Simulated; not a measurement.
Level of theory: DFT PBE, scalar-relativistic, plane waves, PAW. All cells share a 420 eV cutoff and Γ-centred k meshes spaced at most about 0.3 Å⁻¹ (about 0.25 or finer for metals, 2π included). Cells run with spin keep no moment; the others have no spin polarisation.

All energies are static (0 K, no zero-point motion).

Two forms of InCu₃O₃ were relaxed alike.

A. Space group P4mm (No. 99), tetragonal, a = 3.988 Å, c = 5.798 Å. Around In lie 5 O at 2.16–2.19 Å; around Cu on a site of symmetry 2mm lie 2 O at 2.04 Å and 1 O at 2.32 Å; Cu on a site of symmetry 4mm is surrounded by 4 O at 2.06 Å; O on a site of symmetry 2mm has 2 Cu at 2.06 Å, 2 In at 2.16 Å and 1 Cu at 2.32 Å; around O on a site of symmetry 4mm lie 4 Cu at 2.04 Å and 1 In at 2.19 Å.

B. Space group P4mm (No. 99), tetragonal, a = 4.322 Å, c = 4.495 Å. In has 6 O at 2.16–2.25 Å; Cu on a site of symmetry 4mm has 4 O at 2.29 Å and 4 Cu at 2.65 Å; Cu on a site of symmetry 2mm has 4 O at 2.16–2.31 Å and 2 Cu at 2.65 Å; around O on a site of symmetry 2mm lie 2 In at 2.16 Å and 4 Cu at 2.19–2.31 Å; around O on a site of symmetry 4mm lie 4 Cu at 2.16 Å and 2 In at 2.24–2.25 Å.

Task: Which form is favoured at zero pressure, and by what margin per atom?

Result: A is lower, by 66 meV/atom. A has space group P4mm (No. 99), 13.2 Å³/atom and no gap on its mesh; B has space group P4mm (No. 99), 12.0 Å³/atom and no gap. Counting O atoms around Cu and In (those within 1.25 times the shortest such distance or 1.15 times the sum of covalent radii, 1.27 where that leaves under three; a plus sign parts nearer from farther groups; a slash parts the counts of unlike sites), A has In 5, Cu 2+1/4 and B has In 6, Cu 4. The lower one is the more open, so pressure narrows the difference. Both come from invented guesses. The lowest form computed isn't among them: it has space group R-3c (No. 167), 12.8 Å³/atom and lies 68 meV/atom below the best shown.

The zero gap of P4mm at 13.2 Å³/atom, P4mm at 12.0 Å³/atom may come from the functional, which often closes small gaps. No Hubbard U is applied to the 3d shell of Cu. Cells relaxed within their symmetry can be saddle points. Some candidate types were left out of the draw beforehand, so a known form may be missing.
